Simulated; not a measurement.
Computed with an electronic-structure code, DFT PBE, scalar-relativistic, plane waves, PAW. Settings: cutoff 420 eV, Γ-centred meshes spaced at most about 0.3 Å⁻¹, and about 0.25 Å⁻¹ or finer for metals (2π included), Gaussian smearing. No spin polarisation.

Temperature and zero-point effects are left out.

Two forms of Sc2GaBiO2 were relaxed alike.

A. Space group P4/mmm (No. 123), tetragonal, a = 4.236 Å, c = 6.248 Å. Sc on its first site has 4 O at 2.12 Å, 4 Sc at 3.00 Å and 2 Ga at 3.12 Å; Sc on its second site has 4 O at 2.12 Å, 4 Sc at 3.00 Å and 2 Bi at 3.12 Å; Ga is surrounded by 4 Bi at 3.00 Å and 2 Sc at 3.12 Å; Bi is surrounded by 4 Ga at 3.00 Å and 2 Sc at 3.12 Å; around O lie 4 Sc at 2.12 Å.

B. Space group P3m1 (No. 156), trigonal, a = 3.463 Å, c = 10.777 Å. Sc on its first site is surrounded by 3 O at 2.12 Å, 3 Ga at 3.01 Å and 9 Sc at 3.46–3.50 Å; Sc on its second site has 3 O at 2.01 Å, 1 O at 2.16 Å, 1 Bi at 3.37 Å and 9 Sc at 3.46–3.50 Å; Ga has 3 Sc at 3.01 Å, 3 Bi at 3.04 Å, 6 Ga at 3.46 Å and 3 O at 3.57 Å; around Bi lie 3 Ga at 3.04 Å, 1 Sc at 3.37 Å, 6 Bi at 3.46 Å and 3 O at 3.79 Å; O on its first site has 3 Sc at 2.01 Å, 3 O at 3.06 Å, 6 O at 3.46 Å, 3 Sc at 3.62 Å and 3 Bi at 3.79 Å; 1 more site not described.

Question: Which form is favoured at zero pressure, and by what margin per atom?

Answer: B is lower, by 12 meV/atom. A has space group P4/mmm (No. 123), 18.7 Å³/atom and no gap on its mesh; B has space group P3m1 (No. 156), 18.7 Å³/atom and no gap. Counting O atoms around Bi, Ga and Sc (those within 1.25 times the shortest such distance or 1.15 times the sum of covalent radii; the shortest distance is added where it is long for a bond; a slash parts the counts of unlike sites), A has Sc 4, Ga 8 from 3.8 Å, Bi 8 from 3.8 Å and B has Sc 3/4, Ga 3 from 3.6 Å, Bi 3 from 3.8 Å. Both come from invented guesses. The lowest form computed isn't among them: it has space group P4mm (No. 99), 17.4 Å³/atom and lies 146 meV/atom below the best shown.

For metals, differences of a few meV/atom aren't resolved. These runs have no spin–orbit coupling, which can matter for Bi. Cells relaxed within their symmetry can be saddle points. Some types were kept out of the candidates beforehand, so the set may lack a known form.
